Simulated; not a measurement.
Theory: DFT PBE, scalar-relativistic, plane waves, PAW, and for the lanthanide a 4f-in-core norm-conserving potential. All cells share a 690 eV cutoff and Γ-centred k meshes spaced at most about 0.3 Å⁻¹ (about 0.25 or finer for metals, 2π included). No spin polarisation.

Each guess is relaxed in cell and atoms at zero pressure, on a coarse mesh first where it starts far from rest and then on a converged one. The steps can't lower the symmetry of the start, but it can rise. Energies are static (0 K, no zero-point motion).

Two unrelaxed guesses for NaSmBr₃:

A.

```yaml
crystal:
  lattice:
    - [5.32708, 0.00000, 0.00000]
    - [0.00000, 5.32708, 0.00000]
    - [0.00000, 0.00000, 5.32708]
  atoms:
    - { symbol: Na, position: [0.50000, 0.50000, 0.50000] }
    - { symbol: Sm, position: [0.00000, 0.00000, 0.00000] }
    - { symbol: Br, position: [0.50000, 0.50000, 0.00000] }
    - { symbol: Br, position: [0.00000, 0.50000, 0.50000] }
    - { symbol: Br, position: [0.50000, 0.00000, 0.50000] }
```

B.

```yaml
crystal:
  lattice:
    - [5.22153, 0.00000, 0.00000]
    - [0.00000, 5.22153, 0.00000]
    - [0.00000, 0.00000, 5.22153]
  atoms:
    - { symbol: Na, position: [0.00000, 0.00000, 0.00000] }
    - { symbol: Sm, position: [0.50000, 0.50000, 0.50000] }
    - { symbol: Br, position: [0.50000, 0.50000, 0.00000] }
    - { symbol: Br, position: [0.00000, 0.50000, 0.50000] }
    - { symbol: Br, position: [0.50000, 0.00000, 0.50000] }
```

Question: Where do they end, and which end is lower?

Answer: B ends lower, by 0.42 eV/atom. A: Pm-3m at 30.2 Å³/atom → Pm-3m (cubic perovskite type) at 29.2 Å³/atom; B: Pm-3m at 28.5 Å³/atom → Pm-3m (cubic perovskite type) at 37.6 Å³/atom. Counting Br atoms around Na and Sm (those within 1.25 times the shortest such distance or 1.15 times the sum of covalent radii, 1.27 where that leaves under three; the shortest distance is added where it exceeds 1.18 times the sum of covalent radii), the end of A has Na 6, Sm 12 and the end of B has Na 12 from 4.1 Å, Sm 6. End of A. Conventional cell: a = 5.263 Å. Na has 6 Br at 2.63 Å; around Sm lie 12 Br at 3.72 Å; Br has 2 Na at 2.63 Å, 4 Sm at 3.72 Å and 8 Br at 3.72 Å. End of B. Conventional cell: a = 5.730 Å. Around Na lie 12 Br at 4.05 Å (long against the sum of covalent radii); Sm is surrounded by 6 Br at 2.87 Å; Br has 2 Sm at 2.87 Å, 4 Na at 4.05 Å and 8 Br at 4.05 Å.

Ends held by symmetry can be saddle points. In Pm-3m at 37.6 Å³/atom, Pm-3m at 29.2 Å³/atom an odd number of valence electrons (the lanthanide is held trivalent, its 4f shell in the core) allows no gap without spin; another valence of the lanthanide, a larger cell or a magnetic state could open one.

The lanthanide is trivalent by construction, without f bands, f moments or other valences.
